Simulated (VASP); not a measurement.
The system is ZrS2.

```
Zr S
1.0
     4.27540    0.00000    0.00000
    -2.13770    3.70261    0.00000
     0.00000    0.00000    3.60900
Zr S
1 2
Direct
  0.66667 0.33333 0.50000
  0.00000 0.00000 0.50000
  0.33333 0.66667 0.00000
```

The cell was built by a generator and needn't be a form met in nature.

- Program: VASP 6.6.1
- Task: relaxation of cell and atoms
- Functional: PBEsol
- Potentials or basis: VASP PAW PBE potentials, release 64 (Zr_sv, S)
- Cutoff: 600 eV
- k mesh: 5 × 5 × 5
- Occupations: fermi-dirac, width 0.05 eV
- Spin: spin-orbit coupling, no magnetisation

At the start: pressure -4.1 GPa; volume 19.04 Å³/atom.

How do energy, volume and symmetry change on relaxing?

Over 6 steps the energy falls by 14.0 meV/atom and the volume is 18.07 Å³/atom (-5.1 %); space group P-6m2 (No. 187, to 0.05 Å).

The path:
```tsv
step	energy change (eV)	largest force (eV/Å)	pressure (GPa)	volume (Å³)
1	0.0000	0.0003	-4.11	57.13
2	-0.0107	0.0003	4.03	53.19
3	-0.0300	0.0001	0.15	54.89
4	-0.0413	0.0001	0.05	54.36
5	-0.0420	0.0001	0.06	54.18
6	-0.0420	0.0001	0.08	54.20
```

Final structure:
```cif
data_structure
_symmetry_space_group_name_H-M 'P 1'
_symmetry_Int_Tables_number 1
_cell_length_a 4.2423
_cell_length_b 4.2423
_cell_length_c 3.4772
_cell_angle_alpha 90.000
_cell_angle_beta 90.000
_cell_angle_gamma 120.001
_cell_volume 54.20
loop_
_atom_site_label
_atom_site_type_symbol
_atom_site_fract_x
_atom_site_fract_y
_atom_site_fract_z
_atom_site_occupancy
Zr1 Zr 0.66667 0.33333 0.50000 1
S1 S 0.00000 0.00000 0.50000 1
S2 S 0.33333 0.66667 0.00000 1
```

Caveat: the PAW data sets were made with another functional, which shifts forces and pressure a little.

Timing: the PBEsol cell relaxation with spin-orbit coupling behind this (3 atoms in its input) needed 8 min of wall time on one MPI rank of Intel Xeon 6975P-C (Granite Rapids). The command was `mpirun -np 1 vasp_ncl > vasp.out`. The host was shared, so the time is rough.
